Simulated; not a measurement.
Level of theory: DFT PBE, scalar-relativistic, plane waves, PAW. All cells share a 420 eV cutoff and Γ-centred k meshes spaced at most about 0.3 Å⁻¹ (about 0.25 or finer for metals, 2π included). Spin is collinear in cells that carry moments; the others ran without spin or lost their moments.

These are static total energies at zero pressure.

Compare these two cells of NiRuC₆N₆, each relaxed at this level.

1. (parallel moments up to 0.2 μB)

Space group Fm-3m (No. 225). a = 10.121 Å, b = 10.121 Å, c = 10.121 Å, α = 90.00°, β = 90.00°, γ = 90.00°
| atom | site | symmetry | x | y | z |
| --- | --- | --- | --- | --- | --- |
| Ni | 4b | m-3m | 0.5000 | 0.0000 | 0.0000 |
| Ru | 4a | m-3m | 0.0000 | 0.0000 | 0.0000 |
| C | 24e | 4m.m | 0.1993 | 0.0000 | 0.0000 |
| N | 24e | 4m.m | 0.3147 | 0.0000 | 0.0000 |

2. (no moments)

Space group Fm-3m (No. 225). a = 10.082 Å, b = 10.082 Å, c = 10.082 Å, α = 90.00°, β = 90.00°, γ = 90.00°
```json
{"atom": "Ni", "site": "4a", "symmetry": "m-3m", "x": "0.0000", "y": "0.0000", "z": "0.0000"}
{"atom": "Ru", "site": "4b", "symmetry": "m-3m", "x": "0.5000", "y": "0.0000", "z": "0.0000"}
{"atom": "C", "site": "24e", "symmetry": "4m.m", "x": "0.1861", "y": "0.0000", "z": "0.0000"}
{"atom": "N", "site": "24e", "symmetry": "4m.m", "x": "0.3013", "y": "0.0000", "z": "0.0000"}
```

Task: Which placement of the atoms is lower in energy, and by how much?

Result: Cell 2 is lower, by 56 meV/atom. The two share one framework of sites and differ in which element sits where. Cell 1 has space group Fm-3m (No. 225), 18.5 Å³/atom and no gap on its mesh; cell 2 has space group Fm-3m (No. 225), 18.3 Å³/atom and a gap of 0.74 eV. The shortest distance is 1.17 Å (C–N) in cell 1 and 1.16 Å (C–N) in cell 2. Their magnetic states differ too. Even the lower one lies +0.43 eV/atom against the reference forms of the elements (uncorrected), so neither is stable at this level. In cell 1, around Ni lie 6 N at 1.88 Å; around Ru lie 6 C at 2.02 Å; C is surrounded by 1 N at 1.17 Å and 1 Ru at 2.02 Å; N has 1 C at 1.17 Å and 1 Ni at 1.88 Å. In cell 2, around Ni lie 6 C at 1.88 Å; Ru is surrounded by 6 N at 2.00 Å; C is surrounded by 1 N at 1.16 Å and 1 Ni at 1.88 Å; N has 1 C at 1.16 Å and 1 Ru at 2.00 Å. Both come from invented guesses.

Kohn–Sham gaps at this level usually fall short of measured ones. Another magnetic order may lie lower. Cells relaxed within their symmetry can be saddle points.
